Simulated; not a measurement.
## A trial form of ZrTa₃N₄

All numbers below come from DFT PBE, scalar-relativistic, plane waves, PAW. Cutoff 420 eV, Gaussian smearing, Γ-centred meshes. Cell and atoms relax first on a coarse mesh, the cell is then made exact in the group found at 0.06 to 0.08 Å, and last on a converged mesh; the steps can't lower the symmetry of their start. No spin polarisation.

The guess for ZrTa₃N₄ was made by a generator: species swapped into a database cell of Li3NbO4 (I4/mmm, No. 139), with Ta on the Li sites, Zr on the Nb sites and N on the O sites. Its size is a rough estimate.

```cif
data_structure
_symmetry_space_group_name_H-M 'I4/mmm'
_symmetry_Int_Tables_number 139
_cell_length_a 4.4968
_cell_length_b 4.4968
_cell_length_c 9.2853
_cell_angle_alpha 90.000
_cell_angle_beta 90.000
_cell_angle_gamma 90.000
_cell_volume 187.76
loop_
_atom_site_label
_atom_site_type_symbol
_atom_site_symmetry_multiplicity
_atom_site_Wyckoff_symbol
_atom_site_fract_x
_atom_site_fract_y
_atom_site_fract_z
_atom_site_occupancy
Zr1 Zr 2 a 0.00000 0.00000 0.00000 1
Ta1 Ta 4 d 0.50000 0.00000 0.25000 1
Ta2 Ta 2 b 0.50000 0.50000 0.00000 1
N1 N 4 e 0.50000 0.50000 0.27450 1
N2 N 4 c 0.50000 0.00000 0.00000 1
```

The zero of energy is the elements' standard structures at the same level (N₂ as a molecule); no fitted shifts are applied.

Problem. What does it relax into?

Solution. The symmetry stays I4/mmm (No. 139). The volume per atom shrinks by 5.7 %, from 11.7 to 11.1 Å³. The shortest distance goes from 2.09 Å (Zr–N) to 2.20 Å (Ta–N). Conventional cell: a = 4.455 Å, c = 8.920 Å. Zr has 6 N at 2.23–2.26 Å and 12 Ta at 3.15 Å; Ta on a site of symmetry -4m2 is surrounded by 6 N at 2.23 Å, 8 Ta at 3.15 Å and 4 Zr at 3.15 Å; around Ta on a site of symmetry 4/mmm lie 6 N at 2.20–2.23 Å, 4 Zr at 3.15 Å and 8 Ta at 3.15 Å; N on a site of symmetry 4mm has 5 Ta at 2.20–2.23 Å and 1 Zr at 2.26 Å; around N on a site of symmetry mmm lie 2 Zr at 2.23 Å and 4 Ta at 2.23 Å.

```
CELL_PARAMETERS angstrom
-2.22735 2.22735 4.45992
2.22735 -2.22735 4.45992
2.22735 2.22735 -4.45992
ATOMIC_POSITIONS crystal
Zr 0.00000 0.00000 0.00000
Ta 0.25000 0.75000 0.50000
Ta 0.75000 0.25000 0.50000
Ta 0.50000 0.50000 0.00000
N 0.74636 0.74636 0.00000
N 0.25364 0.25364 0.00000
N 0.00000 0.50000 0.50000
N 0.50000 0.00000 0.50000
```

Problem. Give its energy and gap.

Solution.

| Item | Value |
| --- | --- |
| Energy over the elements | −1.06 eV/atom |
| Gap on the 10×10×10 mesh of the 8-atom cell | 0 eV (a metal) |

The last run used Gaussian smearing of 0.10 eV. These runs have no spin–orbit coupling, which can matter for Ta. Symmetry constrained the relaxation, so the result can be a saddle point. Another cell of the same search, in P-6m2, lies 119 meV/atom lower, so this cell isn't the stable form at this level.

Wall time of the runs with 8 atoms in the input, where recorded: PBE single point (2 runs), 27 s each; PBE cell relaxation (3 runs), 26 s to 2 min each. They ran on one thread of Intel Xeon Platinum 8259CL (Skylake/Cascade Lake). Launch command: `dft run input.yaml --threads 1 --pin off --max-ram 2560MiB --backend cpu --events-out ev --progress --plain --runs-dir out`. The times give a sense of scale, and aren't a controlled comparison. The hosts were shared, and the program was a development build.
